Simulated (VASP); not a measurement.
# SiC, ion-clamped dielectric tensor: which settings are enough?

SiC, F-43m (no. 216), 2 atoms in the cell. PBEsol, ion-clamped dielectric tensor and Born charges; PAW potentials Si, C (PBE set). VASP 6.6.1.

Wanted: high-frequency dielectric tensor within 1 %; Born charges within 0.02 e.

Geometry: relaxed with this functional.

POSCAR:
```
SiC
1.0
    0.0000000000      2.1790000000      2.1790000000
    2.1790000000      0.0000000000      2.1790000000
    2.1790000000      2.1790000000      0.0000000000
Si C
1 1
Direct
    0.0000000000      0.0000000000      0.0000000000
    0.7500000000      0.7500000000      0.7500000000
```

The series start from k mesh: 10x10x10; Plane-wave cutoff (eV): 520; SCF threshold (eV): 1e-8; Precision mode: Accurate; Method: perturbation theory (LEPSILON); Bands in all (NBANDS): default; Projectors in real space: False. Each series keeps the choices made before it, and each single choice may use up half of a tolerance.

## k mesh

| k mesh | High-frequency dielectric tensor | Born charges, largest deviation (e) | SCF iterations | Time (s) |
|---|---|---|---|---|
| 6x6x6 | 7.71 | 0.044 | 97 | 33 |
| 8x8x8 | 7.232 | 0.008 | 93 | 44 |
| 10x10x10 | 7.11 | 0.002 | 101 | 82 |
| 12x12x12 | 7.078 | 0.000 | 104 | 98 |
| 16x16x16 (reference) | 7.068 | 0.000 | 99 | 230 |

Chosen: 12x12x12, the loosest value from which every tighter one stays within half of the tolerance.

## Plane-wave cutoff (eV)

| Plane-wave cutoff (eV) | High-frequency dielectric tensor | Born charges, largest deviation (e) | SCF iterations | Time (s) |
|---|---|---|---|---|
| 320 | 7.083 | 0.012 | 98 | 91 |
| 400 | 7.077 | 0.001 | 98 | 119 |
| 460 | 7.077 | 0.000 | 102 | 99 |
| 520 | 7.078 | 0.000 | 104 | 98 |
| 640 (reference) | 7.077 | 0.000 | 103 | 286 |

Chosen: 400.

## SCF threshold (eV)

| SCF threshold (eV) | High-frequency dielectric tensor | Born charges, largest deviation (e) | SCF iterations | Time (s) |
|---|---|---|---|---|
| 0.0001 | 7.08 | 0.001 | 54 | 63 |
| 1e-5 | 7.077 | 0.001 | 68 | 96 |
| 1e-6 | 7.077 | 0.000 | 76 | 94 |
| 1e-7 | 7.077 | 0.000 | 90 | 101 |
| 1e-8 (reference) | 7.077 | 0.000 | 98 | 119 |

Chosen: 0.0001.

## Precision mode

| Precision mode | High-frequency dielectric tensor | Born charges, largest deviation (e) | SCF iterations | Time (s) |
|---|---|---|---|---|
| Accurate | 7.08 | 0.000 | 54 | 63 |
| Normal | 7.079 | 0.000 | 54 | 32 |
| Single | 7.079 | 0.000 | 54 | 67 |

Chosen: Normal, the fastest of those that stay within half of the tolerance.

## Method

| Method | High-frequency dielectric tensor | Born charges, largest deviation (e) | SCF iterations | Time (s) |
|---|---|---|---|---|
| perturbation theory (LEPSILON) | 7.079 | 0.000 | 54 | 32 |
| LEPSILON with LPEAD | 7.067 | 0.001 | 39 | 34 |
| LEPSILON with LPEAD, IPEAD 2 | 7.046 | 0.002 | 39 | 33 |

Chosen: perturbation theory (LEPSILON); no other choice that stays within half of the tolerance saves 30 % of the time.

## Empty bands

| Empty bands | High-frequency dielectric tensor | Born charges, largest deviation (e) | SCF iterations | Time (s) |
|---|---|---|---|---|
| default | 7.079 | 0.000 | 54 | 32 |
| one | 7.08 | 0.002 | 59 | 24 |
| many | 7.077 | 0.001 | 54 | 63 |

Chosen: default.

## Projectors in real space

| Projectors in real space | High-frequency dielectric tensor | Born charges, largest deviation (e) | SCF iterations | Time (s) |
|---|---|---|---|---|
| False | 7.079 | 0.000 | 54 | 32 |
| Auto | 7.079 | 0.000 | 54 | 37 |

Chosen: False.

## All choices together

| Input | High-frequency dielectric tensor | Born charges, largest deviation (e) | Time (s) |
|---|---|---|---|
| program defaults, k mesh 6x6x6 (naive) | 7.697 | 0.045 | 10 |
| chosen settings | 7.079 | 0.001 | 32 |
| reference settings throughout | 7.067 | 0.000 | 642 |

The tolerance is met.

## The input

INCAR:
```
SYSTEM = SiC
PREC = Normal
ENCUT = 400
EDIFF = 1E-4
ISMEAR = 0
SIGMA = 0.02
LREAL = .False.
LASPH = .True.
ALGO = Normal
NELM = 120
LWAVE = .False.
LCHARG = .False.
GGA = PS
LEPSILON = .True.
KPAR = 2
```

KPOINTS:
```
Automatic mesh
0
Gamma
  12 12 12
  0 0 0
```

Commands:
```
cat potpaw_PBE.64/Si/POTCAR potpaw_PBE.64/C/POTCAR > POTCAR
mpirun -np 2 vasp_std > vasp.out
```

Limits: differences of forces, stresses or dipoles magnify SCF noise, so a threshold of 1e-7 eV is safer than a looser one that happens to pass; the cell was relaxed beforehand at a higher cutoff and on a dense mesh; whether these settings would do for relaxing it wasn't tried.

The chosen input took VASP 6.6.1 32 s on 2 cores (Intel Xeon Platinum 8175M @ 2.50GHz (Skylake/Cascade Lake)), a shared host.

## An input that fails: finite fields on a mesh without the zone centre

VASP's message: Your generating k-point grid is not commensurate with the symmetry of the lattice. This does not sit well in combination with the PEAD routines, sorry ... Suggested SOLUTIONS: ) If not already the case, use automatic k-point generation, ) and/or shift your grid to Gamma (G) (e.g. required for hexagonal, fcc, and fcc-orthorhombic lattices). ) and/or set KBLOWUP = ….

k mesh: 10 × 10 × 10 becomes 8 × 8 × 8.

Changes against the starting input:
```
- LEPSILON = True
- KPAR = 2
+ KPAR = 1
+ LCALCEPS = True
(KPOINTS)
-Gamma
-  10 10 10
+Monkhorst-Pack
+  8 8 8
```
